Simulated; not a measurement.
This run works on a generated trial structure, not on a known crystal.

Input and command of a plane-wave DFT calculation:

```yaml
crystal:
  lattice:
    - [2.26961223, 1.31036123, 4.88539148]
    - [-2.26961223, 1.31036123, 4.88539148]
    - [0.0, -2.62072246, 4.88539148]
  atoms:
    - { symbol: Ti, position: [0.5, 0.5, 0.0] }
    - { symbol: Ti, position: [0.0, 0.5, 0.5] }
    - { symbol: Ti, position: [0.5, 0.0, 0.5] }
    - { symbol: Ti, position: [0.5, 0.5, 0.5] }
    - { symbol: C, position: [0.1309927, 0.1309927, 0.1309927] }
    - { symbol: C, position: [0.8690073, 0.8690073, 0.8690073] }
basis:
  ecutwfc: 420
kpoints:
  mp_grid: { grid: [4, 4, 4] }
hamiltonian:
  xc: pbe
scf:
  occupations: { method: gaussian, width: 0.2 }
  lower_state_search: "off"
output:
  forces: true
  stress: true
  eigenvalues: true
relax:
  adjacent_minimum: "off"
  f_tol: 0.08
  max_steps: 16
  cell: { stress_tol: 0.8 }
```

```bash
dft run input.yaml --threads 1 --pin off --max-ram 2560MiB --backend cpu --events-out ev --progress --plain --runs-dir out
```

Processor: AMD EPYC (Zen 3), 1 thread, on a host shared with other jobs.

Question: How long does it run, and how much memory does it take?

Answer: About 73 s, peak memory 0.41 GiB. It solves 34 bands at 13 k points (after reduction by symmetry) with about 1823 plane waves (on the last cell), in 74 SCF iterations over 11 ionic steps.
